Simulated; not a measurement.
Si started on an Al site next to H started in the widest void in wurtzite AlN, 97 atoms, charge 0

All numbers come from an electronic-structure code (PAW, plane waves, no spin–orbit coupling) at the single k point (¼, ¼, ¼) without its symmetry partners. The atoms were relaxed with PBEsol in a fixed cell; other functionals are single points on those atoms unless said otherwise. The valence top and gap of the host come from its small cell on a dense mesh, with the band extrema sought between the mesh points, lined up by the mean potential, PBEsol gap 4.09 eV, HSE06 gap 5.54 eV.

Relaxed structure:

```
CELL_PARAMETERS angstrom
9.34145 0.00000 0.00000
0.00000 10.78657 0.00000
0.00000 0.00000 9.96706
ATOMIC_POSITIONS crystal
Al 0.16750 0.08628 0.24867
Al 0.16638 0.08302 0.75015
Al 0.99835 0.33192 0.24718
Al 0.99917 0.33278 0.74821
Al 0.49869 0.08586 0.24860
Al 0.49977 0.08282 0.75077
Al 0.33413 0.34733 0.25028
Al 0.33169 0.33192 0.74696
Al 0.17766 0.57767 0.25136
Al 0.16544 0.58395 0.74836
Al 0.00113 0.83178 0.24900
Al 0.99963 0.83361 0.75033
Al 0.83296 0.08131 0.24887
Al 0.83320 0.08281 0.74962
Al 0.66641 0.33309 0.24652
Al 0.66908 0.33219 0.74729
Al 0.48683 0.57582 0.25029
Al 0.50038 0.58517 0.74728
Al 0.33321 0.83571 0.24758
Al 0.33296 0.83435 0.74836
Al 0.83304 0.58357 0.24835
Al 0.83345 0.58386 0.75158
Al 0.66438 0.83114 0.24893
Al 0.66658 0.83329 0.75065
Al 0.00015 0.16631 0.49915
Al 0.99927 0.16650 0.99929
Al 0.33522 0.16471 0.50063
Al 0.33319 0.16915 0.00150
Al 0.16682 0.41873 0.49991
Al 0.16495 0.41610 0.99574
Al 0.99796 0.66849 0.50003
Al 0.00120 0.66608 0.00196
Al 0.66482 0.16565 0.49958
Al 0.66673 0.16687 0.99940
Al 0.50117 0.41600 0.99548
Al 0.33140 0.66499 0.50011
Al 0.33294 0.66831 0.99582
Al 0.16680 0.91669 0.49846
Al 0.16672 0.91748 0.99994
Al 0.83430 0.41866 0.49871
Al 0.83288 0.41631 0.99946
Al 0.66911 0.66591 0.50067
Al 0.66444 0.66536 0.00215
Al 0.50012 0.91572 0.49911
Al 0.49939 0.91721 0.99987
Al 0.83227 0.91688 0.49918
Al 0.83285 0.91561 0.00044
N 0.99819 0.16526 0.19015
N 0.99967 0.16617 0.68979
N 0.33325 0.17310 0.19311
N 0.33347 0.16540 0.69061
N 0.15887 0.41231 0.18301
N 0.16615 0.41645 0.68979
N 0.00319 0.66453 0.19245
N 0.99843 0.66746 0.69114
N 0.66772 0.16655 0.19108
N 0.66625 0.16633 0.68945
N 0.50746 0.41271 0.18125
N 0.50086 0.41612 0.68063
N 0.33353 0.67481 0.18313
N 0.33318 0.66693 0.69007
N 0.16625 0.91930 0.19091
N 0.16601 0.91692 0.68947
N 0.83228 0.41575 0.19114
N 0.83325 0.41742 0.68858
N 0.66114 0.66348 0.19351
N 0.66767 0.66694 0.69090
N 0.50008 0.91924 0.19058
N 0.50044 0.91678 0.69003
N 0.83246 0.91443 0.19126
N 0.83272 0.91665 0.69039
N 0.16780 0.08471 0.44031
N 0.16691 0.08444 0.94099
N 0.00038 0.33313 0.43961
N 0.99785 0.33245 0.93762
N 0.50024 0.08250 0.43999
N 0.49957 0.08429 0.94139
N 0.34426 0.33506 0.44946
N 0.33387 0.33417 0.93599
N 0.16246 0.58523 0.44505
N 0.16631 0.58335 0.93818
N 0.99925 0.83485 0.44038
N 0.00012 0.83328 0.94131
N 0.83197 0.08467 0.44029
N 0.83265 0.08247 0.94042
N 0.65696 0.33809 0.44340
N 0.66737 0.33278 0.93589
N 0.50350 0.57390 0.44951
N 0.49953 0.58242 0.93636
N 0.33412 0.83152 0.43984
N 0.33303 0.83540 0.93784
N 0.83328 0.58344 0.43981
N 0.83280 0.58332 0.94241
N 0.66573 0.83166 0.44056
N 0.66576 0.83248 0.94156
Si 0.50018 0.41655 0.50182
H 0.33286 0.50022 0.31164
```

Chemical potentials μ are those of reference phases of the elements at zero temperature by the same functional (the usual solids, diamond for C, grey Sn, and the molecules H2, N2, O2, F2, Cl2, Br2 and S8).

```tsv
functional	E(defect) − E(host) − Σ nμ + q·E_VBM (eV)	monopole (eV)	alignment (eV)	formation energy at E_F = VBM (eV)	moment (μB)	wall time, shared host
PBEsol	2.43	0.00	0.00	2.43	0 (no spin)	29 s on NVIDIA H100 (relaxation)
```

(1) Estimate the formation energy and moment that HSE06 gives on these atoms.

HSE06 one-electron levels near the gap (the ten most localised at most), from the host's valence top:

```csv
level (eV),spin,filling,atoms sharing it,element of the atom with most weight
-0.26,both,2.00,35.0,spread
-0.23,both,2.00,52.6,spread
1.21,both,2.00,6.2,H
```

All elements are taken at their own reference at once; growth conditions shift these energies, within the limits that competing phases set.

One k point and a cell of this size can leave errors of several tenths of an eV in such numbers.

Answers

(1) 2.86 eV at E_F = VBM, moment 0 (no spin).
